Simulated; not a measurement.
This Co2Si6Ni structure is the end of a relaxation. The cell was found from a structure generator's guess, not taken from experiment.

These are results of DFT PBE, scalar-relativistic, plane waves, PAW, not measurements. Cutoff 420 eV, Γ-centred mesh, Gaussian smearing, no spin polarisation.

```
Co Si Ni
1.0
    -1.89927    1.89927    8.06968
     1.89927   -1.89927    8.06968
     1.89927    1.89927   -8.06968
Co Si Ni
2 6 1
Cartesian
  0.0000 0.0000 10.7471
  0.0000 0.0000 5.3923
  0.0000 1.8993 4.0348
  1.8993 0.0000 6.6916
  1.8993 0.0000 1.3780
  0.0000 1.8993 6.6916
  0.0000 1.8993 1.3780
  1.8993 0.0000 4.0348
  0.0000 0.0000 0.0000
```

Formation energies are uncorrected and refer to the elements' standard structures at the same level.

Task: What space group does it have?

Result: I4/mmm (No. 139). Conventional cell: a = 3.799 Å, c = 16.139 Å. Co has 8 Si at 2.30–2.33 Å; Si on a site of symmetry -4m2 is surrounded by 4 Co at 2.33 Å and 6 Si at 2.66–2.69 Å; around Si on a site of symmetry 2mm lie 2 Co at 2.30 Å, 2 Ni at 2.35 Å and 6 Si at 2.66–2.76 Å; Ni is surrounded by 8 Si at 2.35 Å.

Task: What is its formation energy per atom?

Result: −0.46 eV/atom. A negative formation energy is needed for stability but isn't enough: competing phases decide.

Task: Is it a metal?

Result: Yes, bands cross the Fermi level on the 14×14×14 mesh.

The last run used a 14×14×14 mesh for its 9-atom cell and Gaussian smearing of 0.10 eV. Trial moments died out on the coarse mesh, so the last step has no spin; another magnetic start might hold. A later test with randomly moved atoms came back to the same energy, though modes that don't fit the test's cell weren't probed.

Wall time of the runs with 9 atoms in the input, where recorded: PBE single point, 67 s; PBE cell relaxation (2 runs), 3.9 to 5.3 min each. They ran on 4 threads of Intel Xeon at 2.5 GHz (Skylake/Cascade Lake). Launch command: `dft run input.yaml --threads 4 --pin off --max-ram 8192MiB --backend cpu --events-out ev --progress --plain --runs-dir out`. This isn't a like-for-like benchmark. The hosts were shared with other jobs. The program was a development build.
